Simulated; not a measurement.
Method: DFT PBE, scalar-relativistic, plane waves, PAW. All cells share a 420 eV cutoff and Γ-centred k meshes spaced at most about 0.3 Å⁻¹ (about 0.25 or finer for metals, 2π included). No spin polarisation.

Temperature and zero-point effects are left out.

Two forms of B4C3 were relaxed alike.

1.

```
B C
1.0
     3.85253    0.00000    0.00000
     0.00000    3.85253    0.00000
     0.00000    0.00000    3.85253
B C
4 3
Cartesian
  0.7819 0.7819 3.0706
  3.0706 3.0706 3.0706
  0.7819 3.0706 0.7819
  3.0706 0.7819 0.7819
  0.0000 0.0000 1.9263
  1.9263 0.0000 0.0000
  0.0000 1.9263 0.0000
```

2.

```
B C
1.0
     0.00000    3.53726    3.53726
     3.53726    0.00000    3.53726
     3.53726    3.53726    0.00000
B C
8 6
Cartesian
  4.5151 6.0967 4.5151
  2.7465 2.7465 2.7465
  6.0967 4.5151 4.5151
  4.3280 4.3280 2.7465
  4.3280 2.7465 4.3280
  4.5151 4.5151 6.0967
  2.7465 4.3280 4.3280
  6.0967 6.0967 6.0967
  1.7686 1.7686 1.7686
  0.0000 0.0000 0.0000
  4.4216 2.6529 2.6529
  2.6529 2.6529 4.4216
  2.6529 4.4216 2.6529
  4.4216 4.4216 4.4216
```

**Question.** Which is lower in energy, and by how much?

**Answer.** Cell 1 is lower, by 197 meV/atom. Cell 1 has space group P-43m (No. 215), 8.2 Å³/atom and no gap on its mesh; cell 2 has space group Fd-3m (No. 227), 6.3 Å³/atom and a gap of 0.93 eV. Counting C atoms around B (those within 1.25 times the shortest such distance or 1.15 times the sum of covalent radii), cell 1 has B 3 and cell 2 has B 4. The lower one is the more open, so pressure narrows the difference. Even the lower one lies +0.31 eV/atom against the reference forms of the elements (uncorrected), so neither is stable at this level. Both come from invented guesses. The lowest form computed isn't among them: it has space group P6_3/m (No. 176), 7.9 Å³/atom and lies 177 meV/atom below the best shown.

Kohn–Sham gaps at this level usually fall short of measured ones. Cells relaxed within their symmetry can be saddle points. Some candidate types were left out of the draw beforehand, so a known form may be missing.
